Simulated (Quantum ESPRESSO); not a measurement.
**Simulated XPS, UPS and emission spectra of Li2O**

Wanted: projected DOS of Li2O, weighted into photoemission and X-ray emission spectra, at several levels of theory.

Main program and level: Quantum ESPRESSO 7.5; DFT, PBE, plane waves, ultrasoft GBRV pseudopotentials, scalar-relativistic, in the first sound run; inputs show where later runs differ.

## (1) Starting point

The structure is cubic, space group Fm-3m (No. 225). Conventional cell: a = 4.610 Å, b = 4.610 Å, c = 4.610 Å, α = 90.00°, β = 90.00°, γ = 90.00°. O has 8 Li at 2.00 Å nearest. Li has 4 O at 2.00 Å nearest. Farther neighbours and most contacts between anions are not listed.

## (2) The base run: self-consistent run

First the self-consistent run; potential, DOS and bands follow from it in later steps.

Contents of scf.in:

```
&control
  calculation = 'scf'
  prefix = 'pes'
  outdir = './tmp'
  pseudo_dir = './pp'
  tprnfor = .true.
  tstress = .true.
/
&system
  ibrav = 0
  nat = 3
  ntyp = 2
  ecutwfc = 40.0
  ecutrho = 200.0
  occupations = 'smearing'
  nbnd = 16
  smearing = 'fd'
  degauss = 0.00147
/
&electrons
  conv_thr = 1.8e-08
  mixing_beta = 0.5
  electron_maxstep = 120
/
ATOMIC_SPECIES
O 15.9990 o_pbe_v1.2.uspp.F.UPF
Li 6.9400 li_pbe_v1.4.uspp.F.UPF
CELL_PARAMETERS angstrom
 0.000000000 2.305000000 2.305000000
 2.305000000 0.000000000 2.305000000
 2.305000000 2.305000000 0.000000000
ATOMIC_POSITIONS crystal
O 0.000000000 0.000000000 0.000000000
Li 0.750000000 0.750000000 0.750000000
Li 0.250000000 0.250000000 0.250000000
K_POINTS automatic
10 10 10 0 0 0
```

On the command line:

```
$ OMP_NUM_THREADS=1 mpirun -n 4 pw.x -nk 4 -in scf.in > scf.out
```

Log:

```text
Program PWSCF v.7.5 starts

     This program is part of the open-source Quantum ESPRESSO suite
     for quantum simulation of materials; please cite
         "P. Giannozzi et al., J. Phys.:Condens. Matter 21 395502 (2009);
         "P. Giannozzi et al., J. Phys.:Condens. Matter 29 465901 (2017);
         "P. Giannozzi et al., J. Chem. Phys. 152 154105 (2020);
          URL
     in publications or presentations arising from this work. More details at

     Parallel version (MPI & OpenMP), running on       4 processor cores
     Number of MPI processes:                 4
     Threads/MPI process:                     1

     MPI processes distributed on     1 nodes
     144130 MiB available memory on the printing compute node when the environment starts

     Current dimensions of program PWSCF are:
     Max number of different atomic species (ntypx) = 10
     Max number of k-points (npk) =  40000
     Max angular momentum in pseudopotentials (lmaxx) =  4
     Message from routine setup:
     using ibrav=0 with symmetry is DISCOURAGED, use correct ibrav instead

     K-points division:     npool     =       4
     Subspace diagonalization in iterative solution of the eigenvalue problem:
     a serial algorithm will be used

     G-vector sticks info
     --------------------
     sticks:   dense  smooth     PW     G-vecs:    dense   smooth      PW
     Sum         517     421    139                 7823     5673    1067

     Using Slab Decomposition

     bravais-lattice index     =            0
     lattice parameter (alat)  =       6.1601  a.u.
     unit-cell volume          =     165.2873 (a.u.)^3
     number of atoms/cell      =            3
     number of atomic types    =            2
     number of electrons       =        12.00
     number of Kohn-Sham states=           16
     kinetic-energy cutoff     =      40.0000  Ry
     charge density cutoff     =     200.0000  Ry
     scf convergence threshold =      1.8E-08
     mixing beta               =       0.5000
     number of iterations used =            8  plain     mixing
     Exchange-correlation=  SLA  PW   PBX  PBC
                           (   1   4   3   4   0   0   0)

     celldm(1)=   6.160058  celldm(2)=   0.000000  celldm(3)=   0.000000
     celldm(4)=   0.000000  celldm(5)=   0.000000  celldm(6)=   0.000000

     crystal axes: (cart. coord. in units of alat)
               a(1) = (   0.000000   0.707107   0.707107 )
               a(2) = (   0.707107   0.000000   0.707107 )
               a(3) = (   0.707107   0.707107   0.000000 )

     reciprocal axes: (cart. coord. in units 2 pi/alat)
               b(1) = ( -0.707107  0.707107  0.707107 )
               b(2) = (  0.707107 -0.707107  0.707107 )
               b(3) = (  0.707107  0.707107 -0.707107 )

     PseudoPot. # 1 for O  read from file:
     ./pp/o_pbe_v1.2.uspp.F.UPF
     Pseudo is Ultrasoft + core correction, Zval =  6.0
     Generated by new atomic code, or converted to UPF format
     Using radial grid of  737 points,  5 beta functions with:
                l(1) =   0
                l(2) =   0
                l(3) =   1
                l(4) =   1
                l(5) =   2
     Q(r) pseudized with  8 coefficients,  rinner =    0.900   0.900   0.900
                                                       0.900   0.900

     PseudoPot. # 2 for Li read from file:
     ./pp/li_pbe_v1.4.uspp.F.UPF
     Pseudo is Ultrasoft, Zval =  3.0
     Generated by new atomic code, or converted to UPF format
     Using radial grid of  751 points,  5 beta functions with:
                l(1) =   0
                l(2) =   0
                l(3) =   0
                l(4) =   1
                l(5) =   1
     Q(r) pseudized with 10 coefficients,  rinner =    1.150   1.150   1.150

     atomic species   valence    mass     pseudopotential
     O                 6.00    15.99900     O ( 1.00)
     Li                3.00     6.94000     Li( 1.00)

     48 Sym. Ops., with inversion, found

   Cartesian axes

     site n.     atom                  positions (alat units)
         1        O      tau(   1) = (   0.0000000   0.0000000   0.0000000  )
         2        Li     tau(   2) = (   1.0606602   1.0606602   1.0606602  )
         3        Li     tau(   3) = (   0.3535534   0.3535534   0.3535534  )

     number of k points=    47  Fermi-Dirac smearing, width (Ry)=  0.0015
                       cart. coord. in units 2pi/alat
        k(    1) = (   0.0000000   0.0000000   0.0000000), wk =   0.0020000
        k(    2) = (   0.0707107   0.0707107  -0.0707107), wk =   0.0160000
        k(    3) = (   0.1414214   0.1414214  -0.1414214), wk =   0.0160000
        k(    4) = (   0.2121320   0.2121320  -0.2121320), wk =   0.0160000
        k(    5) = (   0.2828427   0.2828427  -0.2828427), wk =   0.0160000
        k(    6) = (  -0.3535534  -0.3535534   0.3535534), wk =   0.0080000
        k(    7) = (   0.1414214  -0.0000000   0.0000000), wk =   0.0120000
        k(    8) = (   0.2121320   0.0707107  -0.0707107), wk =   0.0480000
        k(    9) = (   0.2828427   0.1414214  -0.1414214), wk =   0.0480000
        k(   10) = (   0.3535534   0.2121320  -0.2121320), wk =   0.0480000
        k(   11) = (  -0.2828427  -0.4242641   0.4242641), wk =   0.0480000
        k(   12) = (  -0.2121320  -0.3535534   0.3535534), wk =   0.0480000
        k(   13) = (  -0.1414214  -0.2828427   0.2828427), wk =   0.0480000
        k(   14) = (  -0.0707107  -0.2121320   0.2121320), wk =   0.0480000
        k(   15) = (   0.0000000  -0.1414214   0.1414214), wk =   0.0240000
        k(   16) = (   0.2828427  -0.0000000   0.0000000), wk =   0.0120000
[...]
k(   40) = (   0.0000000  -0.2828427   0.4242641), wk =   0.0480000
        k(   41) = (  -0.1414214  -0.5656854   0.7071068), wk =   0.0480000
        k(   42) = (  -0.0707107  -0.4949747   0.6363961), wk =   0.0960000
        k(   43) = (   0.0000000  -0.4242641   0.5656854), wk =   0.0480000
        k(   44) = (  -0.7071068   0.1414214   0.0000000), wk =   0.0240000
        k(   45) = (  -0.1414214  -0.4242641   0.7071068), wk =   0.0480000
        k(   46) = (  -0.0707107  -0.3535534   0.6363961), wk =   0.0480000
        k(   47) = (  -0.7071068   0.2828427   0.0000000), wk =   0.0240000

     Dense  grid:     7823 G-vectors     FFT dimensions: (  27,  27,  27)

     Smooth grid:     5673 G-vectors     FFT dimensions: (  25,  25,  25)

     Estimated max dynamical RAM per process >      12.68 MB

     Estimated total dynamical RAM >      44.98 MB

     Check: negative core charge=   -0.000003

[...]
iteration #  6     ecut=    40.00 Ry     beta= 0.50
     Davidson diagonalization with overlap
     ethr =  7.76E-08,  avg # of iterations =  2.0

     total cpu time spent up to now is        1.8 secs

     total energy              =     -61.50543424 Ry
     estimated scf accuracy    <       0.00000112 Ry

     iteration #  7     ecut=    40.00 Ry     beta= 0.50
     Davidson diagonalization with overlap
     ethr =  9.33E-09,  avg # of iterations =  1.7

     total cpu time spent up to now is        1.9 secs

     End of self-consistent calculation

          k = 0.0000 0.0000 0.0000 (   725 PWs)   bands (ev):

   -40.1079 -39.7716 -12.5832   2.8268   2.8268   2.8268   8.1527  14.8151
    14.8151  14.8151  21.9123  21.9123  21.9123  24.2700  24.2700  30.6813

          k = 0.0707 0.0707-0.0707 (   706 PWs)   bands (ev):

   -40.0983 -39.7786 -12.5640   2.4855   2.7792   2.7792   8.4274  14.8348
    14.9617  14.9617  20.8784  20.8784  22.2518  25.7956  25.7956  29.5701

          k = 0.1414 0.1414-0.1414 (   697 PWs)   bands (ev):

   -40.0710 -39.7993 -12.5119   1.7001   2.6598   2.6598   9.1211  14.7626
    15.2332  15.2332  19.8660  19.8660  23.1567  28.0997  28.0997  28.6299

          k = 0.2121 0.2121-0.2121 (   700 PWs)   bands (ev):

   -40.0296 -39.8324 -12.4436   0.8664   2.5216   2.5216  10.0665  14.3608
    15.2615  15.2615  19.7864  19.7864  24.3260  28.0802  29.0036  29.0036

          k = 0.2828 0.2828-0.2828 (   715 PWs)   bands (ev):

   -39.9795 -39.8759 -12.3848   0.2628   2.4165   2.4165  11.1674  13.5545
    15.0572  15.0572  20.3780  20.3780  25.3642  27.9232  28.6077  28.6077

          k =-0.3536-0.3536 0.3536 (   718 PWs)   bands (ev):

   -39.9269 -39.9259 -12.3615   0.0447   2.3778   2.3778  12.0912  12.7132
    14.9458  14.9458  20.7522  20.7522  25.8047  27.9265  28.2834  28.2834

          k = 0.1414-0.0000 0.0000 (   701 PWs)   bands (ev):

   -40.0954 -39.7806 -12.5578   2.5553   2.6756   2.6756   8.4856  14.9107
    14.9107  15.1001  19.4874  22.5782  22.5782  24.5512  26.3814  30.2632

          k = 0.2121 0.0707-0.0707 (   693 PWs)   bands (ev):

   -40.0747 -39.7960 -12.5173   1.9562   2.5131   2.6292   8.9483  14.9069
    15.0791  15.5240  18.3675  22.0521  23.3661  26.5135  26.9130  29.9190

          k = 0.2828 0.1414-0.1414 (   707 PWs)   bands (ev):

[...]
k = 0.3536 0.2121-0.2121 (   711 PWs)   bands (ev):

[...]
k =-0.2828-0.4243 0.4243 (   713 PWs)   bands (ev):

[...]
k =-0.2121-0.3536 0.3536 (   707 PWs)   bands (ev):

[...]
k =-0.1414-0.2828 0.2828 (   706 PWs)   bands (ev):

[...]
k =-0.0707-0.2121 0.2121 (   704 PWs)   bands (ev):

[...]
k = 0.0000-0.1414 0.1414 (   703 PWs)   bands (ev):

[...]
k = 0.2828-0.0000 0.0000 (   693 PWs)   bands (ev):

[...]
k = 0.3536 0.0707-0.0707 (   708 PWs)   bands (ev):

[...]
k = 0.4243 0.1414-0.1414 (   698 PWs)   bands (ev):

[...]
k =-0.2121-0.4950 0.4950 (   704 PWs)   bands (ev):

[...]
k =-0.1414-0.4243 0.4243 (   699 PWs)   bands (ev):

[...]
k =-0.0707-0.3536 0.3536 (   697 PWs)   bands (ev):

[...]
k = 0.0000-0.2828 0.2828 (   702 PWs)   bands (ev):

[...]
k = 0.4243 0.0000-0.0000 (   709 PWs)   bands (ev):

[...]
k = 0.4950 0.0707-0.0707 (   701 PWs)   bands (ev):

[...]
k =-0.1414-0.5657 0.5657 (   707 PWs)   bands (ev):

[...]
k =-0.0707-0.4950 0.4950 (   703 PWs)   bands (ev):

[...]
k =-0.0000-0.4243 0.4243 (   704 PWs)   bands (ev):

[...]
k = 0.5657-0.0000 0.0000 (   700 PWs)   bands (ev):

[...]
k =-0.0707-0.6364 0.6364 (   712 PWs)   bands (ev):

[...]
k = 0.0000-0.5657 0.5657 (   710 PWs)   bands (ev):

[...]
k =-0.7071 0.0000 0.0000 (   692 PWs)   bands (ev):

[...]
k = 0.2828 0.1414 0.0000 (   697 PWs)   bands (ev):

[...]
k = 0.3536 0.2121-0.0707 (   708 PWs)   bands (ev):

[...]
k =-0.2828-0.4243 0.5657 (   706 PWs)   bands (ev):

[...]
k =-0.2121-0.3536 0.4950 (   710 PWs)   bands (ev):

[...]
k = 0.4243 0.1414-0.0000 (   702 PWs)   bands (ev):

[...]
k =-0.2121-0.4950 0.6364 (   706 PWs)   bands (ev):

[...]
k =-0.1414-0.4243 0.5657 (   707 PWs)   bands (ev):

[...]
k =-0.0707-0.3536 0.4950 (   707 PWs)   bands (ev):

[...]
k = 0.0000-0.2828 0.4243 (   705 PWs)   bands (ev):

[...]
k =-0.1414-0.5657 0.7071 (   711 PWs)   bands (ev):

[...]
k =-0.0707-0.4950 0.6364 (   703 PWs)   bands (ev):

[...]
k = 0.0000-0.4243 0.5657 (   711 PWs)   bands (ev):

[...]
k =-0.7071 0.1414 0.0000 (   716 PWs)   bands (ev):

   -39.9655 -39.8768 -12.3127   1.2435   1.2700   1.4155   8.4438  15.4392
    16.5435  17.5109  19.0518  23.7835  24.5959  26.5768  30.1352  30.2687

          k =-0.1414-0.4243 0.7071 (   708 PWs)   bands (ev):

   -39.9502 -39.8948 -12.3214   0.7693   1.4474   1.7256   9.9660  13.6148
    16.6422  16.9309  19.5956  22.1262  25.5822  27.3399  28.6418  29.0459

          k =-0.0707-0.3536 0.6364 (   706 PWs)   bands (ev):

   -39.9218 -39.9217 -12.3098   0.7767   1.4198   1.5580  10.1723  13.3003
    16.8342  16.9092  20.8309  21.0134  26.0239  27.4199  28.1033  28.6968

          k =-0.7071 0.2828 0.0000 (   712 PWs)   bands (ev):

   -39.9382 -39.9043 -12.3055   1.0323   1.2985   1.3643   9.7233  13.7018
    16.8297  17.1976  20.2139  22.1224  25.5145  27.1250  28.3044  28.9753

     the Fermi energy is     4.6465 ev

!    total energy              =     -61.50543441 Ry
     estimated scf accuracy    <       0.00000001 Ry
     smearing contrib. (-TS)   =       0.00000000 Ry
     internal energy E=F+TS    =     -61.50543441 Ry

     The total energy is F=E-TS. E is the sum of the following terms:
     one-electron contribution =     -25.11465099 Ry
     hartree contribution      =      15.29574181 Ry
     xc contribution           =     -14.38732213 Ry
     ewald contribution        =     -37.29920310 Ry

     convergence has been achieved in   7 iterations

     Forces acting on atoms (cartesian axes, Ry/au):

     atom    1 type  1   force =    -0.00000000    0.00000000    0.00000000
     atom    2 type  2   force =    -0.00000000   -0.00000000    0.00000000
     atom    3 type  2   force =     0.00000000    0.00000000   -0.00000000

     Total force =     0.000000     Total SCF correction =     0.000000

     Computing stress (Cartesian axis) and pressure

          total   stress  (Ry/bohr**3)                   (kbar)     P=        9.10
   0.00006185  -0.00000000  -0.00000000            9.10       -0.00       -0.00
  -0.00000000   0.00006185  -0.00000000           -0.00        9.10       -0.00
  -0.00000000  -0.00000000   0.00006185           -0.00       -0.00        9.10

     XML data file, charge density, pseudopotentials, collected wavefunctions

     Called by init_run:

     Called by electrons:

     Called by c_bands:

     Called by *egterg:

     Called by h_psi:
                                        0.00s GPU  (     376 calls)

     General routines

     Parallel routines

=------------------------------------------------------------------------------=
   JOB DONE.
=------------------------------------------------------------------------------=
```

Run time: 2.6 s. Hardware: 4 MPI ranks of Arm Neoverse V1, shared host.

Numbers from this step:

```
free energy       : -836.8241 eV
Fermi energy      : 4.646 eV
pressure          : 0.9100 GPa
gap on the k-mesh : 5.014 eV
```

At this level the gap is 5.01 eV on the k-mesh of the self-consistent run, which can miss the band edges.

(Part 1 of 21 ends here.)

[Logs are printed without paths, hosts, clocks, repeated set-up lines and the standing remarks that a program may print on its own settings, such as how far it seeks lower states.]

[Hosts, paths, dates, database ids (printed as entryN), source tags and the programs' standing remarks are cut or masked in the printed files.]

[Maps of the electrostatic potential energy from the unnamed code leave out the sawtooth potential of an applied field or a dipole correction, so their vacuum need not be flat; work functions include it.]

[Peak lists hold at most the 14 tallest peaks of each spectrum; further lines can be left out.]
